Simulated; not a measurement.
## Two states of MnAs

```
CELL_PARAMETERS angstrom
5.17892 2.58946 2.58946
2.58946 5.17892 2.58946
2.58946 2.58946 5.17892
ATOMIC_POSITIONS crystal
Mn 0.00000 0.00000 0.00000
Mn 0.50000 0.50000 0.50000
As 0.25000 0.25000 0.25000
As 0.75000 0.75000 0.75000
```

Method: PBE, with U_eff = 5.39 eV on Mn d (all-electron-ortho-atomic projectors); PAW, plane waves to 420 eV, 6×6×6 Γ-centred mesh, fermi-dirac occupations (width 0.1 eV), atoms fixed.

State A: Mn1 up, Mn2 up (collinear spin). State B: Mn1 up, Mn2 down (collinear spin).

**Question.** Which state is lower, and how do they differ?

**Answer.** State A is lower by 194.0 meV an atom at zero smearing; in free energy at this smearing B lies +188.1 meV an atom from A.

```tsv
state	free energy (meV/atom)	largest moment in a small sphere (μB)	net moment (μB/cell)	gap on mesh (eV)	pressure (GPa)	largest force (eV/Å)
A	0.0	4.22	8.12	metal	13.3	0.00
B	188.1	4.23	0.00	metal	15.4	0.00
```

Origin: a known structure type with other elements, at an estimated volume, so it need not be a known compound. Caveats: the k mesh is coarse if the cell is a metal; atoms or cell far from equilibrium.

Of two timed runs behind this (inputs of 4 atoms), the shorter took 35 s of wall time and the longer 41 s, on one thread (processor not recorded). The program was a development build.
